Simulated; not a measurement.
**ZnS: one run, from forces to fields**

Aim: for ZnS, a database entry, slightly rescaled, find gap or metal, charges, bonding, and the stress on the cell. The atoms and the cell stay fixed.

All numbers below are computed with an electronic-structure code (DFT, r2SCAN, no spin polarisation, plane waves, PAW).

**What was measured.**

A printed reference work, monograph reports, for a bulk crystal of ZnS at 4 K: band gap 3.911 eV (direct).

How close the calculation comes is told below.

**1. The system as given**

Symmetry: P6_3mc, No. 186, hexagonal system. Conventional cell: a = 3.838 Å, b = 3.838 Å, c = 6.293 Å, α = 90.00°, β = 90.00°, γ = 120.00°. Zn (site symmetry 3m) is surrounded by 4 S at 2.35 to 2.36 Å. S (site symmetry 3m) has 4 Zn at 2.35 to 2.36 Å as nearest neighbours.

Structure file:

```xyz
4
Lattice="3.8383 0.0000 0.0000 -1.9191 3.3241 0.0000 0.0000 0.0000 6.2928" Properties=species:S:1:pos:R:3 pbc="T T T"
Zn   -0.0002    2.2162    0.0000
Zn    1.9190    1.1079    3.1464
S    -0.0002    2.2162    2.3598
S     1.9190    1.1079    5.5062
```

Its first density is an earlier solution for the same cell, read from a checkpoint.

**2. The run**

input.yaml

```yaml
crystal:
  lattice:
    - [3.838292, 0.0, 0.0]
    - [-1.919146, 3.324062, 0.0]
    - [0.0, 0.0, 6.292779]
  atoms:
    - { symbol: Zn, position: [0.3333, 0.6667, 0.0] }
    - { symbol: Zn, position: [0.6666, 0.3333, 0.5] }
    - { symbol: S, position: [0.3333, 0.6667, 0.375] }
    - { symbol: S, position: [0.6666, 0.3333, 0.875] }
  symmetry: { tolerance: 0.0003 }
kpoints:
  mp_grid: { grid: [8, 8, 4], shift: [0, 0, 0] }
  band_path:
    path:
      - [0.0, 0.0, 0.0]
      - [0.4999998, 2.7e-07, 0.0]
      - [0.3333332, 0.33333374, 0.0]
      - [0.0, 0.0, 0.0]
      - [0.0, 0.0, 0.5]
      - [0.4999998, 2.7e-07, 0.5]
      - [0.3333332, 0.33333374, 0.5]
      - [0.0, 0.0, 0.5]
    npoints: 7
magnetization:
  spin_polarized: false
scf:
  occupations: { method: fermi_dirac }
  lower_state_search: "off"
  max_iter: 200
hamiltonian:
  pseudopotentials: { kind: paw }
  xc: r2scan
basis:
  ecutwfc: 500
  fft_grid_basis: typed
output:
  forces: true
  stress: true
  eigenvalues: true
  bader: true
  populations: true
  elf: true
  write_potential: true
  volumetric_format: npy
  dos:
    e_range: [-12, 8]
    de: 0.05
    projected: { site_lists: { S: [S], Zn: [Zn] } }
checkpoint:
  read: saved_state
```

The program printed, shortened:

```text
Warning: the atoms were moved onto the symmetric positions of the space group found under crystal.symmetry.tolerance 3.0e-4 (fractional; no operation is sought that the atoms, as they stand in a round, miss by more than twice it, and no atom is moved by as much as it), and the run uses [...]
Warning: RAYON_NUM_THREADS=1 ignored (pool sized by the plan → 1); use --threads N
[...]
Pseudopotentials: kind: paw
Pseudopotential: Zn, paw, valence charge 12, recommended cutoff 500 eV (meta_gga), Zn.paw
Pseudopotential: S, paw, valence charge 6, recommended cutoff 500 eV (meta_gga), S.paw
Functional definition: r2SCAN
[...]
Crystal: 4 atoms, lattice volume = 80.288 Å³
Basis set: ecut = 500 eV, 1985 PW (Γ), exchange–correlation on 120×120×192 points (64 copies of the dense FFT grid, shifted against one another)
Bands: 22, of which v1, the nominal top of the filled ones, is band 18 counted from 1 (17 counted from 0)
Symmetry: 12 space group operations
Space group: P63mc (ITA 186), of the structure as read, at distance tolerance 1.3e-3 Å
k-points: 30 of 256 (time reversal used)
[...]
SCF iter   1: F=-8466.879205 eV  HF=-8466.878885 eV  |F-HF|=3.21e-4  |Δ(HF+E_count)|=         —  Δρ=9.47e-4  dr2=1.21e-4  dr2_τ=6.90e-4  ethr=4.40e-7  ⟨swp⟩=3.0  Hψ=5103  notcnv=0
[...]
SCF iter   5: F=-8466.879300 eV  HF=-8466.879300 eV  |F-HF|=8.63e-8  |Δ(HF+E_count)|=   5.95e-7  Δρ=1.04e-5  dr2=3.64e-8  dr2_τ=1.18e-8  ethr=2.78e-10  ⟨swp⟩=9.6  Hψ=5378  notcnv=0
[...]
NSCF: frozen V_eff on 50 k-points
SCF converged after 5 iterations
Free energy (F): -8466.879300 eV
[...]
E sigma→0 (E₀):  -8466.879300 eV
Entropy (-TS):   -0.000000 eV (-0.000 meV/atom)
Fermi energy:    6.731313 eV
[...]
--- Forces (eV/Å), atoms counted from 1 ---
  atom   1  Zn     0.00000000    -0.00000000     0.01510186
  atom   2  Zn     0.00000000     0.00000000     0.01510186
  atom   3  S     -0.00000000    -0.00000000    -0.01511770
  atom   4  S     -0.00000000     0.00000000    -0.01511770
[...]
--- Stress (GPa, compression-positive) ---
       -1.784544       0.000000       0.000000
        0.000000      -1.784544       0.000000
        0.000000       0.000000      -1.866987
  P = ⅓ Tr σ = -1.8120 GPa (-18.120 kbar)
--- Band table (eV; the first three rows and the last of 30) ---
  k-point 0: bands = ["-8.2745", "-7.3567", "-1.1297", "-1.1210", "-1.1210", "-1.0362", "-1.0362", "-0.6585", "-0.6585", "-0.5857", "-0.5857", "-0.4316", "0.0089", "4.4182", "4.4182", "5.2290", "5.3012", "5.3012", "7.9684", "8.8562", "12.0914", "12.0914"]
[...]
--- Löwdin populations: 4 sites ---
  site symbol       q [e]
     0     Zn     10.6950
     1     Zn     10.6950
     2      S      7.1182
     3      S      7.1182
  spilling = 0.010381 (of n_electrons = 36.000000)
--- Bader charges: 4 sites ---
  site symbol  charge [e]  shift [e]
     0     Zn      0.9718     0.0039
     1     Zn      0.9718     0.0039
     2      S     -0.9718     0.0039
     3      S     -0.9718     0.0039
  estimated error of the sums over rays = 3.7e-4 e
```

Run time: 48 s. Hardware: 1 thread, shared host; peak memory 0.63 GiB.

**3. How far from equilibrium**

The largest force is 0.015 eV/Å.

Diagonalising the stress gives -1.87, -1.78, -1.78 GPa, so P = -1.81 GPa (positive in compression).

**4. The band path (bands.tsv)**

Levels near the valence-band top on the path at the path's corners (eV):

```csv
point,band 16,band 17,band 18,band 19,band 20,band 21
Γ,-0.07,0.00,0.00,2.67,3.55,6.79
M,-2.22,-1.65,-0.88,4.05,4.70,5.47
K,-2.29,-2.29,-2.07,4.63,6.35,6.35
Γ,-0.07,0.00,0.00,2.67,3.55,6.79
A,-0.46,-0.46,-0.46,4.02,4.02,7.24
L,-1.61,-1.60,-1.60,3.96,3.96,5.65
H,-3.02,-1.34,-1.34,4.96,4.96,6.71
A,-0.46,-0.46,-0.46,4.02,4.02,7.24
```

The same bands between the corners:

```
distance (1/Å)  band 18  band 19
          0.00     0.00     2.67
          0.27    -0.17     3.57
          0.54    -0.55     4.42
          0.81    -0.84     4.10
          1.02    -0.95     4.17
          1.18    -1.38     4.99
          1.33    -1.86     4.77
          1.49    -2.07     4.63
          1.80    -1.41     5.22
          2.11    -0.59     4.51
          2.43    -0.06     3.05
          2.65    -0.01     2.77
          2.80    -0.10     3.37
          2.94    -0.27     3.85
          3.08    -0.46     4.02
          3.35    -0.70     4.76
          3.62    -1.20     4.54
          3.89    -1.55     4.03
          4.10    -1.51     4.03
          4.26    -1.42     4.46
          4.42    -1.36     4.84
          4.57    -1.34     4.96
          4.88    -1.46     4.91
          5.20    -1.25     5.19
          5.51    -0.55     4.34
```

**5. Density of states**

States per cell by energy window, from dos.tsv and pdos.tsv (tetrahedra; eV from the Fermi level):

```
from    to  total   S p  Zn s   Zn d
-8.0  -7.0  19.95  1.21  0.19  18.48
-7.0  -6.0   1.06  0.60  0.25   0.19
-6.0  -5.0   2.01  1.15  0.38   0.35
-5.0  -4.0   1.70  1.29  0.11   0.19
-4.0  -3.0   3.00  2.54  0.06   0.26
-3.0  -2.0   3.76  3.29  0.02   0.31
-2.0  -1.0   0.51  0.45  0.00   0.05
-1.0   0.0   0.00  0.00  0.00   0.00
 0.0   1.0   0.00  0.00  0.00   0.00
 1.0   2.0   0.01  0.00  0.01   0.00
 2.0   3.0   0.95  0.14  0.38   0.00
 3.0   4.0   2.85  0.49  1.02   0.01
```

**6. Atomic charges**

By element, from the tables in the log (a charge is positive for electrons lost): Löwdin charges also hold the electrons that the projection spills.

| element | atoms | Bader charge (e) | Bader volume (Å³) | Löwdin charge (e) |
| --- | --- | --- | --- | --- |
| Zn | 2 | +0.97 | 13.4 | +1.31 |
| S | 2 | -0.97 | 26.8 | -1.12 |

The Löwdin projection spills 1.0 % of the electrons and depends on the orbitals chosen; where it disagrees with Bader's partition, neither is an observable.

**7. Maps of the fields**

Maps in the plane spanned by b and c at height 0.667 along a (axes of the input's cell), one cell: b runs left to right (12 points from zero), c bottom to top (19 points), 90° apart. Inside the augmentation spheres the fields are the smooth ones.

Valence density. Ten steps from '0' (0.03 e/Å³) to '9' (34.20 e/Å³), finer at the low end (step k begins (100^(k/10) - 1)/99 of the way up):
```
112323211000
123202321000
012212210000
012333210000
001222100000
001111100000
001121100000
002454200000
013797310000
113797311010
112454211111
101121101111
000000000111
000000000000
000000000000
000000000000
000000000000
000111000000
011222110000
```

ELF. Ten even steps from '0' (0.00) to '9' (0.90):
```
599757995111
699202996212
698303896212
589888985101
368999863000
135555531000
011111110000
111000111121
211000112454
411000114676
621000126888
631121136888
631111136777
421000124666
200000002343
000000000111
112343211111
246777642111
379989973111
```

Atoms within 0.2 Å of the plane, in fractions of b and c: Zn at (0.33, 0.50), S at (0.33, 0.88).

Scans along the contacts give these minima of the density:

```csv
contact,length (Å),minimum at (fraction),density (e/Å³),ELF
Zn1–S4,2.351,0.45,0.461,0.33
```

**8. Outcome**

| quantity | value |
| --- | --- |
| largest force | 0.015 eV/Å on S |
| pressure | -1.8 GPa |
| formation energy (elements from separate runs) | -0.98 eV/atom |
| gap (mesh and path) | 2.67 eV, direct |
| Bader charges | Zn +0.97, S -0.97 e |

What this shows: It is gapped: 2.67 eV, direct at the points sampled. Gaps from semilocal functionals tend to lie below the measured ones. At -1.8 GPa the cell is stretched and would shrink. Against the elements' reference phases (Zn hcp, alpha-S8 (Fddd); separate runs with the same functional) the formation energy is -0.98 eV per atom, which says nothing yet of rival compounds. Zn loses most charge (+0.97 e on average) and S gains most (-0.97 e).

Against the measured gap of ZnS, 3.911 eV (direct; 4 K; a printed reference work, monograph), the calculated 2.67 eV is off by -31.8 %. The calculation is for zero temperature, without spin-orbit coupling, at a pressure of -1.8 GPa, and reads a Kohn-Sham gap on the points sampled.
